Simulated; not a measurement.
These are results of DFT PBE, scalar-relativistic, plane waves, PAW, not measurements. All cells share a 420 eV cutoff and Γ-centred k meshes spaced at most about 0.3 Å⁻¹ (about 0.25 or finer for metals, 2π included). Spin is collinear in cells that carry moments; the others ran without spin or lost their moments.

Temperature and zero-point effects are left out.

Question: Which of these relaxed structures of VMoS3 is the lowest in energy?
A.
(opposed, unequal moments (V +1.5, V -0.5 μB))
```cif
data_structure
_symmetry_space_group_name_H-M 'R-3:H'
_symmetry_Int_Tables_number 148
_cell_length_a 5.6869
_cell_length_b 5.6869
_cell_length_c 17.6861
_cell_angle_alpha 90.000
_cell_angle_beta 90.000
_cell_angle_gamma 120.000
_cell_volume 495.35
loop_
_atom_site_label
_atom_site_type_symbol
_atom_site_symmetry_multiplicity
_atom_site_Wyckoff_symbol
_atom_site_fract_x
_atom_site_fract_y
_atom_site_fract_z
_atom_site_occupancy
V1 V 3 b 0.33333 0.66667 0.16667 1
V2 V 3 a 0.00000 0.00000 0.00000 1
Mo1 Mo 6 c 0.66667 0.33333 0.00124 1
S1 S 18 f 0.99956 0.32268 0.08582 1
```

B.
(no moments)
```cif
data_structure
_symmetry_space_group_name_H-M 'Amm2'
_symmetry_Int_Tables_number 38
_cell_length_a 4.1205
_cell_length_b 7.8598
_cell_length_c 5.0738
_cell_angle_alpha 90.000
_cell_angle_beta 90.000
_cell_angle_gamma 90.000
_cell_volume 164.32
loop_
_atom_site_label
_atom_site_type_symbol
_atom_site_symmetry_multiplicity
_atom_site_Wyckoff_symbol
_atom_site_fract_x
_atom_site_fract_y
_atom_site_fract_z
_atom_site_occupancy
V1 V 2 b 0.50000 0.00000 0.52514 1
Mo1 Mo 2 a 0.00000 0.00000 0.89621 1
S1 S 4 e 0.50000 0.67976 0.40830 1
S2 S 2 a 0.00000 0.00000 0.36905 1
```

Answer: A. The other, B, lies 0.35 eV/atom higher. Forms: A R-3; B Amm2. Counting S atoms around Mo and V (those within 1.25 times the shortest such distance or 1.15 times the sum of covalent radii): A has V 6, Mo 6; B has V 6, Mo 6. Both come from invented guesses. The lowest form computed isn't among them: it has the ilmenite type, space group R-3 (No. 148), 16.5 Å³/atom and lies 14 meV/atom below the best shown.

In Amm2 an odd number of electrons in the primitive cell allows no gap without spin; a larger cell or a magnetic state could open one. A magnetic state wasn't ruled out in cells without spin, among them Amm2. No Hubbard U is applied to the 3d shell of V. The magnetic state reached may not be the lowest. Cells relaxed within their symmetry can be saddle points. Some candidate types were left out of the draw beforehand, so a known form may be missing.
